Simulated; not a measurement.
**From the elastic tensor of YbNi2P2 to moduli and sound speeds**

Method: DFT PBE, scalar-relativistic, plane waves, PAW. Cutoff 420 eV, 12×12×12 k-points (Γ-centred), Gaussian smearing of 0.10 eV. No spin polarisation.

Space group I4/mmm (No. 139), tetragonal, a = 3.864 Å, c = 9.399 Å. Around Yb lie 8 P at 2.96 Å, 8 Ni at 3.04 Å and 2 P at 3.55 Å; Ni has 4 P at 2.27 Å, 4 Ni at 2.73 Å and 4 Yb at 3.04 Å; around P lie 4 Ni at 2.27 Å, 1 P at 2.30 Å and 4 Yb at 2.96 Å.

The cell was found by a structure search, and a cell as deposited in COD relaxes into it. In a metal, frequencies and elastic constants depend on the k mesh and the smearing, soft modes and shear constants most. The open f shell has no Hubbard U here.

Relaxed-ion constants (GPa, on the Cartesian axes of the calculation):
```
238.7  48.4  94.4   0.0   0.0   0.0
 48.4 238.7  94.4   0.0   0.0   0.0
 94.4  94.4 227.3   0.0   0.0   0.0
  0.0   0.0   0.0  89.0   0.0   0.0
  0.0   0.0   0.0   0.0  89.0   0.0
  0.0   0.0   0.0   0.0   0.0  52.2
```

Density 8.340 g/cm³; 5 atoms in 70.16 Å³.

With S = C⁻¹: B_V = (C11+C22+C33+2(C12+C13+C23))/9, G_V = (C11+C22+C33−C12−C13−C23+3(C44+C55+C66))/15, 1/B_R = S11+S22+S33+2(S12+S13+S23), 15/G_R = 4(S11+S22+S33−S12−S13−S23)+3(S44+S55+S66); Hill is their mean. Then v_l = √((B+4G/3)/ρ), v_t = √(G/ρ), v_m = [(2/v_t³+1/v_l³)/3]^(−1/3) and Θ = (ħ/k_B)·v_m·(6π²n/V)^(1/3) for n atoms in the volume V; E = 9BG/(3B+G), ν = (3B−2G)/(2(3B+G)) and A^U = 5G_V/G_R + B_V/B_R − 6.

| Property | Result |
| --- | --- |
| Bulk modulus, Voigt / Reuss / Hill | 131.0 / 130.3 / 130.7 GPa |
| Shear modulus, Voigt / Reuss / Hill | 77.2 / 72.8 / 75.0 GPa |
| Young's modulus | 189 GPa |
| Poisson ratio | 0.259 |
| Pugh ratio B/G | 1.74 (under 1.75, the rule of thumb for brittle) |
| Universal anisotropy index | 0.31 |
| Longitudinal and transverse sound speeds | 5259 and 2999 m/s |
| Debye temperature from the mean sound speed | 411 K |

The PBE elastic-constant run behind this (5 atoms in its input) needed 19 min of wall time on one thread of Intel Xeon 6975P-C (Granite Rapids), with a peak memory of 1.3 GiB. Launch command: `dft run input.yaml --threads 1 --pin off --max-ram 2560MiB --backend cpu --events-out ev --progress --plain --runs-dir out`. The host was shared, and the program was a development build.
